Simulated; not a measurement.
The calculation used DFT PBE, scalar-relativistic, plane waves, PAW. All cells share a 420 eV cutoff and Γ-centred k meshes spaced about 0.3 Å⁻¹ or finer (0.25 for metals, 2π included). No spin polarisation.

These are static total energies at zero pressure.

Two relaxed structures of Ga₂Ge₂Se₃:

A.

```yaml
crystal:
  lattice:
    - [1.99312, 1.15073, 11.99701]
    - [-1.99312, 1.15073, 11.99701]
    - [0.00000, -2.30146, 11.99701]
  atoms:
    - { symbol: Ga, position: [0.71003, 0.71003, 0.71003] }
    - { symbol: Ga, position: [0.28997, 0.28997, 0.28997] }
    - { symbol: Ge, position: [0.13932, 0.13932, 0.13932] }
    - { symbol: Ge, position: [0.86068, 0.86068, 0.86068] }
    - { symbol: Se, position: [0.00000, 0.00000, 0.00000] }
    - { symbol: Se, position: [0.56334, 0.56334, 0.56334] }
    - { symbol: Se, position: [0.43666, 0.43666, 0.43666] }
```

B.

```yaml
crystal:
  lattice:
    - [7.18727, -1.96564, 0.00000]
    - [7.18727, 1.96564, 0.00000]
    - [-0.74514, 0.00000, 5.90661]
  atoms:
    - { symbol: Ga, position: [0.60137, 0.60137, 0.31519] }
    - { symbol: Ga, position: [0.39863, 0.39863, 0.68481] }
    - { symbol: Ge, position: [0.13349, 0.13349, 0.92389] }
    - { symbol: Ge, position: [0.86651, 0.86651, 0.07611] }
    - { symbol: Se, position: [0.28296, 0.28296, 0.25985] }
    - { symbol: Se, position: [0.71705, 0.71705, 0.74015] }
    - { symbol: Se, position: [0.00000, 0.00000, 0.50000] }
```

Problem. Which is lower in energy, and by how much?

Solution. They are level within the accuracy (1 meV/atom apart, with A the lower in these runs). A has space group R-3m (No. 166), 23.6 Å³/atom and no gap on its mesh; B has space group C2/m (No. 12), 23.8 Å³/atom and no gap. Counting Ge or Se atoms around Ga (for each partner element, those within 1.25 times its shortest distance or 1.15 times the sum of covalent radii, where it is the nearest in units of that sum or under 1.3; a plus sign parts groups by distance over the sum of covalent radii), A has Ga 3+3 and B has Ga 7. In A, around Ga lie 3 Se at 2.78 Å and 3 Se at 3.16 Å; Ge has 3 Se at 2.64 Å and 3 Ge at 3.03 Å; Se on a site of symmetry -3m is surrounded by 6 Ga at 2.78 Å; 1 more site not described. In B, around Ga lie 3 Se at 2.76–2.85 Å, 2 Ge at 3.13 Å and 2 Se at 3.32 Å; around Ge lie 3 Se at 2.61–2.75 Å, 1 Se at 2.97 Å and 2 Ga at 3.13 Å; around Se on a site of symmetry m lie 3 Ge at 2.61–2.75 Å, 1 Ga at 2.85 Å and 2 Ga at 3.32 Å; 1 more site not described. Both come from trial cells of a structure search, whose lowest cell (P3m1, 26.0 Å³/atom) lies 23 meV/atom below the lower of the two.

The k mesh leaves some 4 meV/atom of noise in the energy of each metallic cell. Cells relaxed within their symmetry can be saddle points. Some candidate types were left out of the draw beforehand, so a known form may be missing.

Timing: 3 of the runs behind this (PBE cell relaxation; inputs of 7 atoms) needed 9.7 to 15 min of wall time each, on one thread of Intel Xeon at 2.7 GHz. Launch command: `dft run input.yaml --threads 1 --pin off --max-ram 2560MiB --backend cpu --events-out ev --progress --plain --runs-dir out`. The hosts were shared with other jobs. The program was a development build.
